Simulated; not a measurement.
Method: DFT PBE, scalar-relativistic, plane waves, PAW. All cells share a 420 eV cutoff and Γ-centred k meshes spaced about 0.3 Å⁻¹ or finer (0.25 for metals, 2π included). No spin polarisation in the final relaxations.

All energies are static (0 K, no zero-point motion). All come from trial cells, and lower structures may exist.

**Question.** Order these relaxed structures of Ca₃Zn₃Pd₂ by energy, lowest first, with the energy over the lowest of them.
A.

```
CELL_PARAMETERS angstrom
3.90540 0.00000 0.00000
0.00000 4.61595 0.00000
0.00000 0.00000 9.56355
ATOMIC_POSITIONS crystal
Ca 0.50000 0.50000 0.73837
Ca 0.50000 0.50000 0.26163
Ca 0.50000 0.00000 0.00000
Zn 0.50000 0.00000 0.50000
Zn 0.00000 0.50000 0.00000
Zn 0.00000 0.50000 0.50000
Pd 0.00000 0.00000 0.68285
Pd 0.00000 0.00000 0.31715
```

B.

```
CELL_PARAMETERS angstrom
7.26388 0.00000 0.00000
-3.63194 6.29070 0.00000
0.00000 0.00000 4.12044
ATOMIC_POSITIONS crystal
Ca 0.66831 0.83416 0.00000
Ca 0.16584 0.83416 0.00000
Ca 0.16584 0.33169 0.00000
Zn 0.91874 0.45937 0.50000
Zn 0.54063 0.45937 0.50000
Zn 0.54063 0.08126 0.50000
Pd 0.00000 0.00000 0.50000
Pd 0.66667 0.33333 0.00000
```

C.

```
CELL_PARAMETERS angstrom
3.74594 2.16272 3.95547
-3.74594 2.16272 3.95547
0.00000 -4.32544 3.95547
ATOMIC_POSITIONS crystal
Ca 0.32730 0.00000 0.67270
Ca 0.67270 0.32730 0.00000
Ca 0.00000 0.67270 0.32730
Zn 0.17396 0.50000 0.82604
Zn 0.82604 0.17396 0.50000
Zn 0.50000 0.82604 0.17396
Pd 0.83682 0.83682 0.83682
Pd 0.16318 0.16318 0.16318
```

**Answer.** C (0 meV/atom), A (93 meV/atom), B (150 meV/atom). Forms: C R32; A Pmmm; B P-6m2. Counting all near atoms (those within 1.25 times the shortest distance at each site; a plus sign parts nearer from farther groups; a slash parts the counts of unlike sites): C has Ca 10, Zn 2+2, Pd 3+3; A has Ca 12/4+8, Zn 8/12/4+8, Pd 2+6; B has Ca 6+6, Zn 4+4, Pd 6.

With atoms moved at random, R32 came back. Without a clear test, and held by symmetry: Pmmm and P-6m2.

Some candidate types were left out of the draw beforehand, so a known form may be missing.

Timing: 6 of the runs behind this (PBE cell relaxation; inputs of 8 atoms) took 3.9 to 13 min of wall time each (median 6.2 min), on one thread of Arm Neoverse N1. Launch command: `dft run input.yaml --threads 1 --pin off --max-ram 2560MiB --backend cpu --events-out ev --progress --plain --runs-dir out`. The hosts were shared with other jobs. The program was a development build.
